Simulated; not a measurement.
Level of theory: DFT PBE, scalar-relativistic, plane waves, PAW. Settings: cutoff 420 eV, Γ-centred meshes spaced at most about 0.3 Å⁻¹, and about 0.25 Å⁻¹ or finer for metals (2π included), Gaussian smearing. No spin polarisation.

These are static total energies at zero pressure.

Task: Order these relaxed structures of Ti₂W₃ by energy, lowest first, with the energy over the lowest of them.
A.

Space group I4/mmm (No. 139). a = 3.184 Å, b = 3.184 Å, c = 15.883 Å, α = 90.00°, β = 90.00°, γ = 90.00°
| atom | site | symmetry | x | y | z |
| --- | --- | --- | --- | --- | --- |
| Ti | 4e | 4mm | 0.5000 | 0.5000 | 0.4011 |
| W | 4e | 4mm | 0.5000 | 0.5000 | 0.2034 |
| W | 2b | 4/mmm | 0.5000 | 0.5000 | 0.0000 |

B.

Space group I4/mmm (No. 139). a = 3.183 Å, b = 3.183 Å, c = 16.129 Å, α = 90.00°, β = 90.00°, γ = 90.00°
```tsv
atom	site	symmetry	x	y	z
Ti	4e	4mm	0.0000	0.0000	0.1938
W	2a	4/mmm	0.0000	0.0000	0.0000
W	4e	4mm	0.5000	0.5000	0.0986
```

C.

Space group P6_3/mmc (No. 194). a = 2.799 Å, b = 2.799 Å, c = 24.451 Å, α = 90.00°, β = 90.00°, γ = 120.00°
```
atom  site  symmetry       x       y       z
  Ti    4f       3m. 0.3333  0.6667  0.1500
   W    2d      -6m2  0.3333  0.6667  0.7500
   W    4f       3m. 0.3333  0.6667  0.9498
```

D.

Space group R-3m:H (No. 166). a = 4.499 Å, b = 4.499 Å, c = 13.798 Å, α = 90.00°, β = 90.00°, γ = 120.00°
```tsv
atom	site	symmetry	x	y	z
Ti	6c	3m	0.6667	0.3333	0.1302
W	6c	3m	0.3333	0.6667	0.0696
W	3a	-3m	0.0000	0.0000	0.0000
```

Result: D (0 meV/atom), B (59 meV/atom), A (72 meV/atom), C (397 meV/atom). Counting all near atoms (those within 1.25 times the shortest distance at each site; a plus sign parts nearer from farther groups): D has Ti 8+6, W 8+6; B has Ti 14, W 8+6; A has Ti 8+6, W 8+6; C has Ti 12, W 12. All come from invented guesses. Shaken at random and relaxed again, B came back. Shaken at random and relaxed again, D came back.

The k mesh leaves some 4 meV/atom of noise in the energy of each metallic cell. Spin–orbit coupling, which can matter for W, is left out. Cells without such a test can be saddle points. Some structure types and database cells were kept out of the candidates from the start, so a known form may be missing.
